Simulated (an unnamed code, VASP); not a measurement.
BiH in VASP and in the unnamed code

```
H Bi
1.0
     0.00000    2.67970    2.67970
     2.67970    0.00000    2.67970
     2.67970    2.67970    0.00000
H Bi
1 1
Direct
  0.00000 0.00000 0.00000
  0.50000 0.50000 0.50000
```

The cell was built by a generator and needn't be a form met in nature.

Alike in both runs: task single point; functional r2SCAN; k mesh 6 × 6 × 6; occupations fermi-dirac, width 0.0117 eV; no spin polarisation.

|  | VASP | unnamed code |
| --- | --- | --- |
| version | VASP 6.6.1 | unnamed code |
| potentials or method | VASP PAW PBE potentials, release 64 (H, Bi_d) | PAW plane waves |
| plane-wave cutoff (eV) | 520 | 500 |
| valence electrons in the cell | 16 | 16 |

```csv
,VASP,unnamed code,unnamed code less VASP
gap on the k mesh at the Fermi level (eV),none,none,-
pressure (GPa),-6.5,-6.5,+0.06
```

A gap of «none» marks a metal or a gap that the smearing closes. With one functional, cell and mesh, what is left measures potentials, basis and numerics.

Caveats: the PAW data sets were made with another functional, which shifts forces and pressure a little (VASP); spin-orbit coupling is left out, which moves the levels of the heavy elements.
